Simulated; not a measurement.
Energy ranking of BeGe structures

Method: DFT PBE, scalar-relativistic, plane waves, PAW. Settings: cutoff 420 eV, Γ-centred meshes spaced at most about 0.3 Å⁻¹, and about 0.25 Å⁻¹ or finer for metals (2π included), Gaussian smearing. No spin polarisation.

The zero of energy is the elements' standard structures at the same level; no fitted shifts are applied.

All energies are static (0 K, no zero-point motion). The comparison covers the computed candidates alone.

Invented guesses were relaxed alike, and ends that match in structure were merged. ΔE counts from the first row. Coordination counts Ge atoms around Be (those within 1.25 times the shortest such distance or 1.15 times the sum of covalent radii). The ends were matched against large subsets of the Crystallography Open Database and the Materials Project, so a missing match doesn't prove that a structure is unreported.

```
#                      reached from                 type and space group  atoms  Å³/atom  coordination  ΔE (meV/atom)  gap on mesh (eV)  in databases
1   nickel arsenide type (P6_3/mmc)  nickel arsenide, P6_3/mmc (No. 194)      4     13.8          Be 6              0              0.00      no match
2  close-packed layers stacked ABAB                      P-3m1 (No. 164)      4     15.2          Be 3            228              0.00      no match
3      hexagonal BN type (P6_3/mmc)                   P6_3/mmc (No. 194)      4     16.7          Be 5            259              0.00      no match
4            rock salt type (Fm-3m)           rock salt, Fm-3m (No. 225)      2     14.3          Be 6            271              0.00      no match
```

The lowest: Space group P6_3/mmc (No. 194), hexagonal, a = 3.789 Å, c = 4.447 Å. Around Be lie 2 Be at 2.22 Å and 6 Ge at 2.45 Å; Ge is surrounded by 6 Be at 2.45 Å. Its energy over the elements is +0.23 eV/atom. A positive value: parting into the elements would lower its energy. An observed structure of this formula, if there is one, may be missing.

```
Be Ge
1.0
     3.78871    0.00000    0.00000
    -1.89435    3.28112    0.00000
     0.00000    0.00000    4.44733
Be Ge
2 2
Direct
  0.00000 0.00000 0.00000
  0.00000 0.00000 0.50000
  0.33333 0.66667 0.25000
  0.66667 0.33333 0.75000
```

The second: Space group P-3m1 (No. 164), trigonal, a = 2.769 Å, c = 9.184 Å. Be is surrounded by 3 Be at 2.29 Å, 3 Ge at 2.54 Å and 6 Be at 2.77 Å; Ge has 3 Be at 2.54 Å and 6 Ge at 2.77 Å. Counting Ge atoms around Be, the first has Be 6 and the second has Be 3. Cells relaxed within their symmetry can be saddle points. Some structure types and database cells were kept out of the candidates from the start, so a known form may be missing.
